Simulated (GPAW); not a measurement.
Something may be wrong with this GPAW 26.7.0 calculation of AgAu.

Contents of run.py:

```python
from ase.dft.bandgap import bandgap
from ase.io import read, write
from ase.units import GPa
from gpaw import GPAW, PW

atoms = read('AgAu.xyz')

calc = GPAW(mode=PW(600),
            xc='LDA',
            kpts={'size': (9, 9, 6), 'gamma': True},
            occupations={'name': 'fermi-dirac', 'width': 0.05},
            nbands=27,
            convergence={'density': 1e-05, 'energy': 1e-05},
            maxiter=4,
            txt='gpaw.txt')
atoms.calc = calc
energy = atoms.get_potential_energy()
forces = atoms.get_forces()
stress = atoms.get_stress()
calc.write('gs.gpw')
write('result.traj', atoms)
print(f'Energy: {energy:.6f} eV')
print('Forces (eV/A):')
print(forces.round(4))
print('Stress (GPa):', (stress / GPa).round(3))
print('Fermi level:', round(calc.get_fermi_level(), 4), 'eV')
print(f'Gap: {bandgap(calc)[0]:.4f} eV, direct: {bandgap(calc, direct=True)[0]:.4f} eV')
```

File AgAu.xyz:

```xyz
2
Lattice="2.9180000000 0.0000000000 0.0000000000 0.0000000000 2.9180000000 0.0000000000 0.0000000000 0.0000000000 4.1895200000" Properties=species:S:1:pos:R:3 pbc="T T T"
Ag     0.0000000000      0.0000000000      0.0000000000
Au     1.4590000000      1.4590000000      2.0947600000
```

Potentials or basis: the program's PAW data sets (release 1.2.1) made for this functional, pw.

The run is started by

```sh
$ OMP_NUM_THREADS=1 python run.py
```

gpaw.txt:

```text
__  _  _
 | _ |_)|_||  |
 |__||  | ||/\| - 26.7.0

Input parameters:
  mode=PW(ecut=600.0),
  convergence={'density': 1e-05, 'energy': 1e-05},
  kpts=MonkhorstPack(size=(9, 9, 6), gamma=True),
  maxiter=4,
  nbands=27,
  occupations=Occupations(name='fermi-dirac', width=0.05),
  xc=XC(name='LDA')

Diagonalizing LCAO Hamiltonian
Converting LCAO to pw mode
   .------.
  /|      |
 * |      |
 | |  Au  |
 | |      |
 | .------.
 |/      /
 Ag-----*

Atoms  # Å, Bohr magnetons
|   | symbol |        x |        y |        z |    initial magnetic moments |
|---|--------|----------|----------|----------|-----------------------------|
| 0 |     Ag | 0.000000 | 0.000000 | 0.000000 | ( 0.0000,  0.0000,  0.0000) |
| 1 |     Au | 1.459000 | 1.459000 | 2.094760 | ( 0.0000,  0.0000,  0.0000) |

Unit cell  # Å
| periodic |        x |        y |        z |  lengths |    angles |
|----------|----------|----------|----------|----------|-----------|
|      yes | 2.918000 | 0.000000 | 0.000000 | 2.918000 | 90.000000 |
[... 111 lines left out ...]
    |------|--------|-------------|----------|
    |   6s |  1.000 |      -6.048 |    1.323 |
    |   6p |  0.000 |      -0.888 |    1.323 |
    |   5d | 10.000 |      -7.129 |    1.323 |
    |    s |        |      21.163 |    1.323 |
    |    p |        |      26.323 |    1.323 |
    |    d |        |      20.082 |    1.323 |

    Using partial waves for Au as LCAO basis

Reference energy: -660778.105189  # eV

eigensolver:
  PPCG
  Converge bands: occupied
  niter=2

density mixing:
  MSR1-Mixer
  Pratt-step length: 0.05
  Maximum mixing coefficient: 0.75
  Old densities: 10
  SVD Regularization: 0.005
  Good broyden scale: 1.0
  Trust region scale: 1.0
  Backstep threshold: 4.0
  History deletion threshold: 6.0
  Fourier metric: weight=20.0, sigma=0.015

occupation numbers:
  Fermi-Dirac:
    width: 0.0500  # eV

poisson solver:
  ecut: 4800.0  # eV

xc functional:
  name: None

convergence criteria:
- Maximum integral of absolute [dens]ity change: 1e-05 electrons / valence electron
- Maximum [total energy] change in last 3 cyles: 1e-05 eV / valence electron
- Maximum integral of absolute [eigenst]ate change: 4e-08 eV^2 / valence electron
maximum number of iterations: 4

SCF iterations
|iter     | |      energy | eigst |  dens |
|---------|-|-------------|-------|-------|
|iter:   1| |   -9.016367 | -0.43 |       |
|iter:   2| |   -8.859412 | -2.92 | -1.18 |
|iter:   3| |   -8.356955 | -2.20 | -1.24 |
|iter:   4| |   -8.348318 | -4.05 | -2.05 |
```

On the terminal:

```text
gpaw.KohnShamConvergenceError
```

Question: How did it end, and where is the flaw?

Answer: No converged result was reached. The input holds a flaw that was put in on purpose: too few SCF iterations allowed.

Run time: the LDA single point behind this (2 atoms in its input) lasted 22 s of wall time on one thread of Intel Xeon Platinum 8488C (Sapphire Rapids). The host was shared, so the time is rough.
